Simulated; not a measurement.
# Energy ranking of MgH2Ir2 structures

Theory: DFT PBE, scalar-relativistic, plane waves, PAW. All cells share a 420 eV cutoff and Γ-centred k meshes spaced at most about 0.3 Å⁻¹ (about 0.25 or finer for metals, 2π included). Cells run with spin keep no moment; the others have no spin polarisation.

Formation energies are uncorrected and refer to the elements' standard structures at the same level (H₂ as a molecule).

These are static total energies at zero pressure. The comparison covers the computed candidates alone. These runs have no spin–orbit coupling, which can matter for Ir. With hydrogen, zero-point motion can shift formation energies by some tens of meV/atom.

Invented guesses were relaxed alike, and ends that match in structure were merged. ΔE counts from the first row. Coordination counts H atoms around Ir and Mg (those within 1.25 times the shortest such distance or 1.15 times the sum of covalent radii; a plus sign parts nearer from farther groups; the shortest distance is added where it is long for a bond). The ends were matched against large subsets of the Crystallography Open Database and the Materials Project, so a missing match doesn't prove that a structure is unreported.

```tsv
#	reached from	type and space group	atoms	Å³/atom	coordination	ΔE (meV/atom)	gap on mesh (eV)	in databases
1	DyGe2Pd2 type (I4/mmm)	I4/mmm (No. 139)	5	12.3	Mg 2 from 2.5 Å, Ir 4	0	0.00	no match
2	AlCo2Si2 type (P-3m1)	P-3m1 (No. 164)	5	11.1	Mg 6 from 2.6 Å, Ir 2	247	0.00	no match
3	random cell	P-3m1 (No. 164)	5	11.5	Mg 6 from 2.6 Å, Ir 3	273	0.00	no match
4	random cell	P6/mmm (No. 191)	5	10.9	Mg 12+12 from 4.3 Å, Ir 6	509	0.00	no match
```

The lowest: Space group I4/mmm (No. 139), tetragonal, a = 3.799 Å, c = 8.498 Å. Around Mg lie 2 H at 2.50 Å and 8 Ir at 2.85 Å; around H lie 4 Ir at 1.94 Å and 1 Mg at 2.50 Å; Ir is surrounded by 4 H at 1.94 Å, 4 Ir at 2.69 Å and 4 Mg at 2.85 Å. Its energy over the elements is +0.09 eV/atom. It can't be a ground state, since the elements alone are lower. An observed structure of this formula, if there is one, may be missing.

```xyz
5
Lattice="-1.8994 1.8994 4.2491 1.8994 -1.8994 4.2491 1.8994 1.8994 -4.2491" Properties=species:S:1:pos:R:3 pbc="T T T"
Mg    0.0000    0.0000    0.0000
H     0.0000    0.0000    5.9947
H     0.0000    0.0000    2.5034
Ir    1.8994    0.0000    2.1245
Ir    0.0000    1.8994    2.1245
```

The second: Space group P-3m1 (No. 164), trigonal, a = 4.312 Å, c = 3.441 Å. Mg has 6 H at 2.62 Å and 6 Ir at 2.66 Å; H is surrounded by 2 Ir at 1.71–1.73 Å, 3 Ir at 2.49 Å and 3 Mg at 2.62 Å; around Ir lie 2 H at 1.71–1.73 Å, 3 H at 2.49 Å and 3 Mg at 2.66 Å. Counting H atoms around Ir and Mg, the first has Mg 2 from 2.5 Å, Ir 4 and the second has Mg 6 from 2.6 Å, Ir 2. Cells relaxed within their symmetry can be saddle points.

```cif
data_structure
_symmetry_space_group_name_H-M 'P-3m1'
_symmetry_Int_Tables_number 164
_cell_length_a 4.3125
_cell_length_b 4.3125
_cell_length_c 3.4407
_cell_angle_alpha 90.000
_cell_angle_beta 90.000
_cell_angle_gamma 120.000
_cell_volume 55.42
loop_
_atom_site_label
_atom_site_type_symbol
_atom_site_symmetry_multiplicity
_atom_site_Wyckoff_symbol
_atom_site_fract_x
_atom_site_fract_y
_atom_site_fract_z
_atom_site_occupancy
Mg1 Mg 1 a 0.00000 0.00000 0.00000 1
H1 H 2 d 0.33333 0.66667 0.23244 1
Ir1 Ir 2 d 0.66667 0.33333 0.27080 1
```

Some structure types and database cells were kept out of the candidates from the start, so a known form may be missing.
